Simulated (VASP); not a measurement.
Here is a VASP 6.6.1 calculation.

Contents of POSCAR:

```
TePt
1.0
    3.9548758500      0.0000000000      0.0000000000
   -1.9774379300      3.4250229600      0.0000000000
    0.0000000000      0.0000000000      3.8597628900
Pt Te
1 1
Direct
    0.0000000000      0.0000000000      0.0000000000
    0.6666666667      0.3333333333      0.5000000000
```

INCAR.step1

```
SYSTEM = TePt
PREC = Accurate
ENCUT = 600
EDIFF = 1E-8
ISMEAR = 0
SIGMA = 0.02
LREAL = .FALSE.
LASPH = .TRUE.
NELM = 60
ALGO = Normal
ISIF = 3
LWAVE = .FALSE.
LCHARG = .FALSE.
GGA = PE
IBRION = 2
NSW = 40
EDIFFG = -0.002
```

Contents of INCAR.step2:

```
SYSTEM = TePt
PREC = Accurate
ENCUT = 600
EDIFF = 1E-8
ISMEAR = 0
SIGMA = 0.02
LREAL = .FALSE.
LASPH = .TRUE.
NELM = 60
ALGO = Normal
ISIF = 3
LWAVE = .FALSE.
LCHARG = .FALSE.
GGA = PE
IBRION = 6
NFREE = 2
POTIM = 0.015
NSW = 1
```

File KPOINTS:

```
Automatic mesh
0
G
  6 6 5
  0 0 0
```

Potentials or basis: VASP PAW PBE potentials, release 64 (Pt, Te).

Run with:

```sh
$ cat potpaw_PBE.64/Pt/POTCAR potpaw_PBE.64/Te/POTCAR > POTCAR
$ cp INCAR.step1 INCAR
$ mpirun -np 1 vasp_std > vasp.out
$ cp CONTCAR POSCAR
$ cp INCAR.step2 INCAR
$ mpirun -np 1 vasp_std > vasp.out
```

**Question.** Estimate the Voigt bulk modulus.

**Answer.** 110 GPa.

**Question.** What does it give for the highest phonon frequency at Γ, LO-TO splitting left out?

**Answer.** 71 cm⁻¹.

**Question.** Estimate the space group after relaxing (to 0.05 Å).

**Answer.** P-6m2 (No. 187).

**Question.** Estimate the most unstable mode.

**Answer.** 75i cm⁻¹.

**Question.** Predict the relaxed volume.

**Answer.** 22.51 Å³/atom.

Final structure:
```cif
data_structure
_symmetry_space_group_name_H-M 'P 1'
_symmetry_Int_Tables_number 1
_cell_length_a 3.8244
_cell_length_b 3.8244
_cell_length_c 3.5548
_cell_angle_alpha 90.000
_cell_angle_beta 90.000
_cell_angle_gamma 120.000
_cell_volume 45.03
loop_
_atom_site_label
_atom_site_type_symbol
_atom_site_fract_x
_atom_site_fract_y
_atom_site_fract_z
_atom_site_occupancy
Pt1 Pt 0.00000 0.00000 0.00000 1
Te1 Te 0.66667 0.33333 0.50000 1
```

Caveat: some modes are imaginary; the elastic tensor has a negative eigenvalue, so either the cell is unstable as it stands or the mesh is too thin. The run has no spin-orbit coupling, so splittings on Pt, Te are missing.

Timing: the PBE elastic-constant run behind this (2 atoms in its input) took 5.3 min of wall time on one MPI rank of Intel Xeon Platinum 8488C (Sapphire Rapids). The host was shared with other jobs.
